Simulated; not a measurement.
Ca, A15: geometry optimisation

Level of theory: DFT, BLYP, plane waves (420 eV) with PAW, scalar-relativistic. (PAW data from PBE, frozen cores regenerated.)

k-point mesh 4×4×4, Fermi-Dirac smearing 0.1 eV, no spin polarisation. Cell and atoms relax.

Starting structure:

```
Ca
1.0
     7.04094    0.00000    0.00000
     0.00000    7.04094    0.00000
     0.00000    0.00000    7.04094
Ca
8
Direct
  0.00000 0.00000 0.00000
  0.50000 0.50000 0.50000
  0.25000 0.00000 0.50000
  0.75000 0.00000 0.50000
  0.50000 0.25000 0.00000
  0.50000 0.75000 0.00000
  0.00000 0.50000 0.25000
  0.00000 0.50000 0.75000
```

**Question.** What cell does the relaxation end in?

**Answer.** Pm-3n with a = 7.010 Å; 43.05 Å³ per atom against 43.63 at the start (-1.3 %).

**Question.** How much energy does the relaxation gain?

**Answer.** 0.4 meV per atom.

Timing: the BLYP relaxation behind this (8 atoms in its input) took 6.7 s of wall time on 4 threads of AMD EPYC 9R14 (Zen 4), with a peak memory of 0.82 GiB. The host was shared, and the program was a development build.
